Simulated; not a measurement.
# Energy, volume and coordination in Si2Sn3

Theory: DFT PBE, scalar-relativistic, plane waves, PAW. All cells share a 420 eV cutoff and Γ-centred k meshes spaced at most about 0.3 Å⁻¹ (about 0.25 or finer for metals, 2π included). No spin polarisation.

These are static total energies at zero pressure. Rows are sorted by volume; energies count from the lowest form computed. Coordination counts Si atoms around Sn (those within 1.25 times the shortest such distance or 1.15 times the sum of covalent radii, 1.27 where that leaves under three; a plus sign parts nearer from farther groups; the shortest distance is added where it exceeds 1.18 times the sum of covalent radii; a slash parts the counts of unlike sites). The table shows 6 of 12 forms computed.

| row | form | source | atoms | coordination | V (Å³/atom) | gap on mesh (eV) | ΔE (meV/atom) |
| --- | --- | --- | --- | --- | --- | --- | --- |
| 1 | P4/mbm | invented | 10 | Sn 4 from 3.1 Å/6 from 3.0 Å | 23.2 | 0 | 167 |
| 2 | tetradymite type, R-3m | invented | 5 | Sn 3/6 | 24.3 | 0 | 102 |
| 3 | P-3m1 | invented | 10 | Sn 1 from 4.8 Å/4 from 3.0 Å | 24.5 | 0 | 52 |
| 4 | P6_3/mmc | invented | 10 | Sn 2 from 4.8 Å/4 from 3.0 Å | 24.5 | 0 | 53 |
| 5 | I4/mmm | invented | 5 | Sn 1/10+8 from 5.6 Å | 24.8 | 0 | ? |
| 6 | R-3m | invented | 10 | Sn 3/3 from 4.5 Å/3 from 5.5 Å | 29.6 | 0 | 0 |

The cell of row 5:

```
Si Sn
1.0
    -1.69859    1.69859   10.72986
     1.69859   -1.69859   10.72986
     1.69859    1.69859  -10.72986
Si Sn
2 3
Direct
  0.26185 0.26185 0.00000
  0.73815 0.73815 0.00000
  0.00000 0.00000 0.00000
  0.38811 0.38811 0.00000
  0.61189 0.61189 0.00000
```

Problem. Estimate the missing energy, and say where the row ranks.

Solution. 93 meV/atom, which puts it above row 4 and below row 2. Counting Si atoms around Sn, row 5 has Sn 1/10+8 from 5.6 Å and the lowest form (row 6) has Sn 3/3 from 4.5 Å/3 from 5.5 Å.

An observed structure of this formula, if there is one, may be missing.

The k mesh leaves some 4 meV/atom of noise in the energy of each metallic cell. Even the lowest of the cells shown lies +0.16 eV/atom against the elements. Cells relaxed within their symmetry can be saddle points. Some types were kept out of the candidates beforehand, so the set may lack a known form.
